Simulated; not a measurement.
SrIr: convergence with k mesh

The system is SrIr.

```
CELL_PARAMETERS angstrom
-1.91655 2.10778 3.27477
1.91655 -2.10778 3.27477
1.91655 2.10778 -3.27477
ATOMIC_POSITIONS crystal
Sr 0.06739 0.05325 0.99123
Ir 0.39700 0.39382 0.98626
```

The cell was built by a generator and needn't be a form met in nature.

The cell isn't the ideal one: atoms moved at random, drawn with an rms of 0.05 Å.

* Program: an electronic-structure code
* Task: convergence study
* Functional: PBE
* Potentials or basis: PseudoDojo standard (PBE files) with NC
* Cutoff: 925 eV (not typed: the program's choice for these potentials)
* k mesh: 2 × 3 × 3
* Occupations: cold, width 0.05 eV
* Spin: no spin polarisation

These are the settings of the first run; the series varies k mesh, with any setting tied to it.

Hardware: 2 threads of Arm Neoverse V2, with other jobs on the host.

| k mesh | energy less the tightest run, at zero smearing (meV/atom) | pressure (GPa) | largest force (eV/Å) | SCF cycles | CPU time (s) | peak memory (GiB) |
| --- | --- | --- | --- | --- | --- | --- |
| 2 × 3 × 3 | 10.98 | 11.01 | 4.479 | 10 | 2.6 | 0.3 |
| 3 × 3 × 4 | -11.39 | 12.22 | 4.884 | 10 | 4.5 | 0.32 |
| 4 × 4 × 5 | 7.68 | 12.42 | 5.040 | 10 | 9.7 | 0.35 |
| 4 × 5 × 5 | 13.24 | 12.37 | 4.979 | 11 | 11 | 0.37 |
| 6 × 6 × 7 | -1.83 | 12.39 | 4.981 | 10 | 29 | 0.49 |
| 7 × 7 × 8 | 2.12 | 12.40 | 4.994 | 10 | 45 | 0.6 |
| 9 × 9 × 11 | 0.45 | 12.42 | 4.980 | 10 | 100 | 0.99 |
| 10 × 11 × 13 | 0.03 | 12.41 | 4.986 | 10 | 150 | 1.4 |
| 12 × 13 × 15 | 0.00 | 12.41 | 4.983 | 10 | 250 | 2.1 |

Against the tightest run, the energy stays within 1 meV/atom from 9 × 9 × 11 on; the pressure stays within 0.1 GPa from 4 × 4 × 5 on; the largest force stays within 0.005 eV/Å from 9 × 9 × 11 on. Meshes of other sizes hit other points, so gaps and Fermi surfaces needn't settle smoothly. The tightest run that finished is the yardstick and may itself not be fully converged.

The run has no spin-orbit coupling, so splittings on Ir are missing.
